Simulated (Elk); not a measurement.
# CuO (Pm-3m) in Elk: reference runs

Reference runs on CuO: the cell as given and a disturbed copy.

Program: Elk 11.2.3 (patched build). These are calculated values, not measurements. Logs are shortened: lines on timing, memory, paths and dates and some standing lists are left out, and cuts for length are marked.

## 1. The crystal as given

Symmetry: Pm-3m, No. 221, cubic system. Conventional cell: a = 2.553 Å, b = 2.553 Å, c = 2.553 Å, α = 90.00°, β = 90.00°, γ = 90.00°. Cu (site symmetry m-3m) is surrounded by 8 O at 2.21 Å. O (site symmetry m-3m) has 8 Cu at 2.21 Å as nearest neighbours.

Measurements of this composition are mostly on another form, of space group No. 15.

## 2. Single point, PBE

Input file elk.in:

```
tasks
  0
  33
  43
  53

xctype
  20

rgkmax
  10.0

gmaxvr
  20.0

lmaxapw
  10

lmaxo
  8

nrmtscf
  1.5

nxlo
  2

lorbcnd
  .true.

nempty
  8

epspot
  1e-06

epsengy
  1e-05

maxscl
  120

stype
  3

swidth
  0.001837466

tforce
  .true.

plot3d
  0 0 0
  1 0 0
  0 1 0
  0 0 1
  13 13 13

tshift
  .false.

sppath
  './'

avec
  4.82362157215 0.00000000000 0.00000000000
  0.00000000000 4.82362157215 0.00000000000
  0.00000000000 0.00000000000 4.82362157215

atoms
  2
  'Cu.in'
  1
  0.0000000000 0.0000000000 0.0000000000   0.000 0.000 0.000
  'O.in'
  1
  0.5000000000 0.5000000000 0.5000000000   0.000 0.000 0.000

ngridk
  10 10 10
```

Input file Cu.in:

```
 'Cu'                                       : spsymb
 'copper'                                   : spname
  -29.0000                                  : spzn
   115837.2717                              : spmass
  0.371391E-06    2.2300    42.9740    500    : rminsp, rmt, rmaxsp, nrmt
  10                                        : nstsp
   1   0   1   2.00000  T                   : nsp, lsp, ksp, occsp, spcore
   2   0   1   2.00000  T
   2   1   1   2.00000  T
   2   1   2   4.00000  T
   3   0   1   2.00000  T
   3   1   1   2.00000  F
   3   1   2   4.00000  F
   3   2   2   4.00000  F
   3   2   3   6.00000  F
   4   0   1   1.00000  F
   1                                        : apword
    0.1500   0  F                           : apwe0, apwdm, apwve
   0                                        : nlx
   5                                        : nlorb
   0   2                                    : lorbl, lorbord
    0.1500   0  F                           : lorbe0, lorbdm, lorbve
    0.1500   1  F
   1   2                                    : lorbl, lorbord
    0.1500   0  F                           : lorbe0, lorbdm, lorbve
    0.1500   1  F
   2   2                                    : lorbl, lorbord
    0.1500   0  F                           : lorbe0, lorbdm, lorbve
    0.1500   1  F
   1   2                                    : lorbl, lorbord
    0.1500   0  F                           : lorbe0, lorbdm, lorbve
   -2.6152   0  T
   2   2                                    : lorbl, lorbord
    0.1500   0  F                           : lorbe0, lorbdm, lorbve
   -0.1918   0  T
```

Input file O.in:

```
 'O'                                        : spsymb
 'oxygen'                                   : spname
  -8.00000                                  : spzn
   29165.12205                              : spmass
  0.707107E-06    1.6700    30.4661    300    : rminsp, rmt, rmaxsp, nrmt
   4                                        : nstsp
   1   0   1   2.00000  T                   : nsp, lsp, ksp, occsp, spcore
   2   0   1   2.00000  F
   2   1   1   2.00000  F
   2   1   2   2.00000  F
   1                                        : apword
    0.1500   0  F                           : apwe0, apwdm, apwve
   0                                        : nlx
   3                                        : nlorb
   0   2                                    : lorbl, lorbord
    0.1500   0  F                           : lorbe0, lorbdm, lorbve
    0.1500   1  F
   1   2                                    : lorbl, lorbord
    0.1500   0  F                           : lorbe0, lorbdm, lorbve
    0.1500   1  F
   0   2                                    : lorbl, lorbord
    0.1500   0  F                           : lorbe0, lorbdm, lorbve
   -0.8727   0  T
```

Potentials or basis: APW+lo converged.

On the command line:

```sh
$ OMP_NUM_THREADS=4 elk
```

INFO.OUT:

```text
┌─────────────────────────┐
│ Elk code version 11.2.3 │
└─────────────────────────┘

All units are atomic (Hartree, Bohr, etc.)

┌─────────────────────────────────────────────────┐
│ Ground-state run starting from atomic densities │
└─────────────────────────────────────────────────┘

Lattice vectors :
   4.823621572       0.000000000       0.000000000
   0.000000000       4.823621572       0.000000000
   0.000000000       0.000000000       4.823621572

Reciprocal lattice vectors :
   1.302586700       0.000000000       0.000000000
   0.000000000       1.302586700       0.000000000
   0.000000000       0.000000000       1.302586700

Unit cell volume      :    112.2327711
Brillouin zone volume :    2.210140683

Muffin-tin inner radius fraction :   0.1000000000E-01

Nuclei treated as point charges

Species : 1 (Cu)
 parameters loaded from : Cu.in
 name : copper
 nuclear charge    :   -29.00000000
 electronic charge :    29.00000000
 atomic mass :    115837.2717
 muffin-tin radius :    2.230000000
 number of radial points in muffin-tin :    749
 inner part over the whole radius :   0.9811377055E-02
 number on inner part of muffin-tin    :    533
 approximate nuclear radius :   0.7406004541E-04
 number of mesh points to nuclear radius :    267
 atomic positions (lattice), magnetic fields (Cartesian) :
  1 :   0.00000000  0.00000000  0.00000000    0.00000000  0.00000000  0.00000000

Species : 2 (O)
 parameters loaded from : O.in
 name : oxygen
 nuclear charge    :   -8.000000000
 electronic charge :    8.000000000
 atomic mass :    29165.12205
 muffin-tin radius :    1.670000000
 number of radial points in muffin-tin :    449
 inner part over the whole radius :   0.9935592259E-02
 number on inner part of muffin-tin    :    312
 approximate nuclear radius :   0.5115538663E-04
 number of mesh points to nuclear radius :    140
 atomic positions (lattice), magnetic fields (Cartesian) :
  1 :   0.50000000  0.50000000  0.50000000    0.00000000  0.00000000  0.00000000

Total number of atoms per unit cell :    2
Total muffin-tin volume :    65.96100502
 ratio of muffin-tin to unit cell volume :   0.5877160864

Spin treatment :
 spin-unpolarised

Number of Bravais lattice symmetries :   48
Number of crystal symmetries         :   48
Crystal has inversion symmetry
Real symmetric eigensolver will be used

k-point grid :     10    10    10
k-point offset :    0.000000000       0.000000000       0.000000000
k-point set is reduced with full crystal symmetry group
Total number of k-points :       56

Muffin-tin radius times maximum |G+k| :    10.00000000
 using average radius
Maximum |G+k| for APW functions       :    5.128205128
Maximum (1/2)|G+k|²                   :    13.14924392
Maximum |G| for potential and density :    20.00000000
Constant for pseudocharge density :   11
 order of it for each species :   18  18
 order of it for pair densities of each species (exact exchange by exxq0 0: 20) :   18  15
Radial integration step length :    1

G-vector grid sizes :     32    32    32
Number of G-vectors :    15203

Maximum angular momentum used for
 APW functions            :   10
 outer part of muffin-tin :    8
 inner part of muffin-tin :    2

Total nuclear charge    :   -37.00000000
Total core charge       :    14.00000000
Total valence charge    :    23.00000000
Total excess charge     :    0.000000000
Total electronic charge :    37.00000000

Effective Wigner radius, rₛ :   0.8980002363

Number of empty states         :     16
Total number of valence states :     28
Total number of core states    :     14

Conduction state local-orbitals added automatically
Third-order local-orbitals added for an l without core states : F
Total number of local-orbitals :    212

Exchange-correlation functional :     20     0     0
 Perdew-Burke-Ernzerhof, Phys. Rev. Lett. 77, 3865 (1996)
 gradient requirement :    1
 generalised gradient approximation (GGA)

Smearing type :    3
 Fermi-Dirac
Smearing width :   0.1837466000E-02
Effective electronic temperature (K) :    580.2258717

Mixing type :    3
 Broyden mixing, J. Phys. A: Math. Gen. 17, L317 (1984)

Kohn-Sham potential initialised from atomic data

┌──────────────────────────────┐
│ Self-consistent loop started │
└──────────────────────────────┘

┌─────────────────┐
│ Loop number : 1 │
└─────────────────┘

Energies :
 Fermi                       :     0.20358045210427
 sum of occupied eigenvalues :     -986.11871110577
 electron kinetic            :      1750.8056049667
 core electron kinetic       :      1557.1826359950
 Coulomb                     :     -3405.3845311362
 Coulomb potential           :     -2650.3300198467
 nuclear-nuclear             :     -304.73498647236
 electron-nuclear            :     -3560.8662495263
 Madelung                    :     -2080.2195212128
 xc potential                :     -86.594296225736
 exchange                    :     -73.933171725026
 correlation                 :     -1.6745779008485
 electron entropic           :    -0.15852559701702E-02
 total energy                :     -1730.1882610513

Density of states at Fermi energy :    144.4027888
 (states/Hartree/unit cell)

Estimated indirect band gap :   0.3083039092E-03
 from k-point 48 to k-point 42
Estimated direct band gap   :   0.2379320626E-02
 at k-point 43

Charges :
 core                        :    14.00000000
 valence                     :    23.00000000
 interstitial                :    1.977398857
 muffin-tins (core leakage)
  species : 1 (Cu)
   atom 1                    :    27.06748155     (  0.4521984588E-03)
  species : 2 (O)
   atom 1                    :    7.955119589     ( -0.8949019774E-06)
 total in muffin-tins        :    35.02260114
 total calculated charge     :    36.99977118
 total charge                :    37.00000000
 error                       :   0.2288224479E-03

┌─────────────────┐
│ Loop number : 2 │
└─────────────────┘

Energies :
 Fermi                       :     0.20055332733344
 sum of occupied eigenvalues :     -986.21664500174
 electron kinetic            :      1751.0659489369
 core electron kinetic       :      1557.0659052384
 Coulomb                     :     -3405.8583177916
 Coulomb potential           :     -2649.9909782202
 nuclear-nuclear             :     -304.73498647236
 electron-nuclear            :     -3562.1486557853
 Madelung                    :     -2080.8628286815
 xc potential                :     -87.291615718454
 exchange                    :     -73.967393881663
 correlation                 :     -1.6750813562721
 electron entropic           :    -0.15887813108545E-02
 total energy                :     -1730.4364328740

Density of states at Fermi energy :    145.1669455
 (states/Hartree/unit cell)

Estimated indirect band gap :   0.4473525474E-03
 from k-point 52 to k-point 5
Estimated direct band gap   :   0.3618659338E-02
 at k-point 43

Charges :
 core                        :    14.00000000
 valence                     :    23.00000000
 interstitial                :    1.973798021
 muffin-tins (core leakage)
  species : 1 (Cu)
   atom 1                    :    27.09707559     (  0.4494186951E-03)
  species : 2 (O)
   atom 1                    :    7.929126389     ( -0.8948135259E-06)
 total in muffin-tins        :    35.02620198
 total calculated charge     :    36.99977155
 total charge                :    37.00000000
 error                       :   0.2284495208E-03

RMS change in Kohn-Sham potential (target) :    1.061313992     (  0.1000000000E-05)
Absolute change in total energy (target)   :   0.2481718226     (  0.1000000000E-04)

[... 16 loops left out; their totals and residuals stand in TOTENERGY.OUT and RMSDVS.OUT ...]

┌──────────────────┐
│ Loop number : 19 │
└──────────────────┘

Energies :
 Fermi                       :     0.31059286638094
 sum of occupied eigenvalues :     -982.12431498046
 electron kinetic            :      1758.6301286385
 core electron kinetic       :      1556.9681998486
 Coulomb                     :     -3412.6540215225
 Coulomb potential           :     -2641.8531275874
 nuclear-nuclear             :     -304.73498647236
 electron-nuclear            :     -3583.6527876958
 Madelung                    :     -2091.7274577288
 xc potential                :     -98.901316031499
 exchange                    :     -74.498470457589
 correlation                 :     -1.6873288900162
 electron entropic           :    -0.81986490830387E-03
 total energy                :     -1730.2105120965

Density of states at Fermi energy :    72.51454256
 (states/Hartree/unit cell)

Estimated indirect band gap :   0.1229547812E-02
 from k-point 11 to k-point 45
Estimated direct band gap   :   0.1430388548E-01
 at k-point 11

Charges :
 core                        :    14.00000000
 valence                     :    23.00000000
 interstitial                :    1.918154347
 muffin-tins (core leakage)
  species : 1 (Cu)
   atom 1                    :    27.80940025     (  0.4085837683E-03)
  species : 2 (O)
   atom 1                    :    7.272445400     ( -0.8933616562E-06)
 total in muffin-tins        :    35.08184565
 total calculated charge     :    36.99979357
 total charge                :    37.00000000
 error                       :   0.2064343609E-03

RMS change in Kohn-Sham potential (target) :   0.5568775663E-07 (  0.1000000000E-05)
Absolute change in total energy (target)   :   0.2935515113E-05 (  0.1000000000E-04)

Convergence targets achieved

┌──────────────────┐
│ Loop number : 20 │
└──────────────────┘

Energies :
 Fermi                       :     0.31059282711783
 sum of occupied eigenvalues :     -982.12431632578
 electron kinetic            :      1758.6301276192
 core electron kinetic       :      1556.9681992188
 Coulomb                     :     -3412.6540218018
 Coulomb potential           :     -2641.8531272983
 nuclear-nuclear             :     -304.73498647236
 electron-nuclear            :     -3583.6527886349
 Madelung                    :     -2091.7274581527
 xc potential                :     -98.901316646698
 exchange                    :     -74.498470484228
 correlation                 :     -1.6873288889402
 electron entropic           :    -0.81986495785489E-03
 total energy                :     -1730.2105134208

Density of states at Fermi energy :    72.51454781
 (states/Hartree/unit cell)

Estimated indirect band gap :   0.1229546749E-02
 from k-point 11 to k-point 45
Estimated direct band gap   :   0.1430388544E-01
 at k-point 11

Charges :
 core                        :    14.00000000
 valence                     :    23.00000000
 interstitial                :    1.918154345
 muffin-tins (core leakage)
  species : 1 (Cu)
   atom 1                    :    27.80940028     (  0.4085837641E-03)
  species : 2 (O)
   atom 1                    :    7.272445379     ( -0.8933612756E-06)
 total in muffin-tins        :    35.08184566
 total calculated charge     :    36.99979357
 total charge                :    37.00000000
 error                       :   0.2064343403E-03

┌──────────────────────────────┐
│ Self-consistent loop stopped │
└──────────────────────────────┘

Warning : core states of species 1 leak from the muffin-tin :   0.4085837641E-03

Wrote STATE.OUT

Warning : forces can be off the total's slope at a low rgkmax or by a GGA

Forces :
 species :    1 (Cu)
  atom :    1
   Hellmann-Feynman          :    -0.00000000    0.00000000    0.00000000
   IBS                       :     0.00000000    0.00000000    0.00000000
   total force               :     0.00000000    0.00000000    0.00000000
   total magnitude           :     0.00000000
 species :    2 (O)
  atom :    1
   Hellmann-Feynman          :    -0.00000000    0.00000000    0.00000000
   IBS                       :     0.00000000    0.00000000    0.00000000
   total force               :    -0.00000000    0.00000000    0.00000000
   total magnitude           :     0.00000000
```

Wall time 18 s (4 threads of Intel Xeon 6975P-C (Granite Rapids), shared host); peak memory 0.19 GiB.

What came out:

| Quantity | Value |
| --- | --- |
| Free energy | -47081.4266 eV |
| Band gap on the k mesh | none (metal or under the smearing width) |
| Density of states at the Fermi level | 2.66 states/eV per cell |

Levels at points of the mesh, in eV from the Fermi level:
```tsv
k point	band 9	band 10	band 11	band 12	band 13	band 14	band 15	band 16
(0.00, 0.00, 0.00)	-2.13	-1.73	-1.73	-1.73	1.23	16.16	16.16	20.95
(0.50, 0.00, 0.00)	-1.66	-1.20	0.46	0.46	6.93	8.66	17.77	18.44
(0.50, 0.50, 0.00)	-2.25	-2.25	-1.23	-1.07	5.55	12.07	12.07	17.95
(0.50, 0.50, 0.50)	-1.19	0.38	0.38	0.38	7.07	7.07	7.07	14.32
```

Caveat: an odd number of electrons without spin polarisation forces a metal; a magnetic or distorted state may lie lower; the run has no spin polarisation; semilocal functionals often make such compounds metallic where correlation or magnetic order opens a gap, which also shifts bond lengths; some core charge leaks from the spheres.

(Continued in part 2 of 2.)
